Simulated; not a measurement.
**Relaxing niobium (hcp)**

Method: DFT, PBEsol, plane waves (420 eV) with PAW, scalar-relativistic. (PAW data from PBE, frozen cores regenerated.)

k-point mesh 12×12×7, Fermi-Dirac smearing 0.1 eV, no spin polarisation. Cell and atoms relax.

Starting structure:

```
CELL_PARAMETERS angstrom
2.94032 0.00000 0.00000
-1.47016 2.54639 0.00000
0.00000 0.00000 4.80154
ATOMIC_POSITIONS crystal
Nb 0.33333 0.66667 0.25000
Nb 0.66667 0.33333 0.75000
```

Problem. What cell does the relaxation end in?

Solution. P6_3/mmc with a = 2.836 Å, c = 5.186 Å (c/a = 1.829); 18.06 Å³ per atom against 17.98 at the start (0.5 %).

Problem. How much energy does the relaxation gain?

Solution. 57.9 meV per atom.

Path of the relaxation (the plane waves are chosen anew near the end, which can shift the energy a little):

| step | E − E(final) (meV/atom) | V (Å³/atom) | P (GPa) | max force (eV/Å) |
| --- | --- | --- | --- | --- |
| 0 | 57.85 | 17.975 | 0.71 | 0.000 |
| 1 | 14.53 | 18.171 | -1.29 | 0.000 |
| 2 | 2.07 | 18.192 | -1.39 | 0.000 |
| 3 | 0.10 | 18.071 | -0.14 | 0.000 |
| 4 | 0.07 | 18.058 | 0.00 | 0.000 |
| 5 | 0.00 | 18.058 | 0.01 | 0.000 |

Time and hardware: the PBEsol relaxation behind this (2 atoms in its input) took 7.3 s on 2 threads of Intel Xeon Platinum 8375C (Ice Lake). The host was shared, and the program was a development build.
